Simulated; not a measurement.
This run works on a generated trial structure, not on a known crystal.

Input and command of a plane-wave DFT calculation:

```yaml
crystal:
  lattice:
    - [-2.82345658, 2.82345658, 4.93644609]
    - [2.82345658, -2.82345658, 4.93644609]
    - [2.82345658, 2.82345658, -4.93644609]
  atoms:
    - { symbol: Ho, position: [0.75, 0.25, 0.5] }
    - { symbol: Ho, position: [0.25, 0.75, 0.5] }
    - { symbol: Te, position: [0.5, 0.0, 0.5] }
    - { symbol: Te, position: [0.0, 0.5, 0.5] }
    - { symbol: Te, position: [0.0, 0.0, 0.0] }
basis:
  ecutwfc: 690
kpoints:
  mp_grid: { grid: [4, 4, 4] }
hamiltonian:
  xc: pbe
  pseudopotentials:
    kind: paw
    paw: { Ho: "pseudopotentials/pbe/nc/lanthanide_3plus/Ho.nc.paw" }
scf:
  occupations: { method: gaussian, width: 0.2 }
  lower_state_search: "off"
output:
  forces: true
  stress: true
  eigenvalues: true
relax:
  adjacent_minimum: "off"
  f_tol: 0.08
  max_steps: 16
  cell: { stress_tol: 0.8 }
```

```bash
dft run input.yaml --threads 1 --pin off --max-ram 2816MiB --backend cpu --events-out ev --progress --plain --runs-dir out
```

Processor: Intel(R) Xeon(R) Platinum 8375C CPU @ 2.90GHz (Ice Lake), 1 thread, on a host shared with other jobs.

Task: How long does it run, and how much memory does it take?

Result: About 71 s, peak memory 0.69 GiB. It solves 42 bands at 13 k points (after reduction by symmetry) with about 8685 plane waves (on the last cell), in 50 SCF iterations over 7 ionic steps.

With its 4f electrons in the core of a norm-conserving potential, the lanthanide is trivalent by construction, without f bands, f moments or other valences.
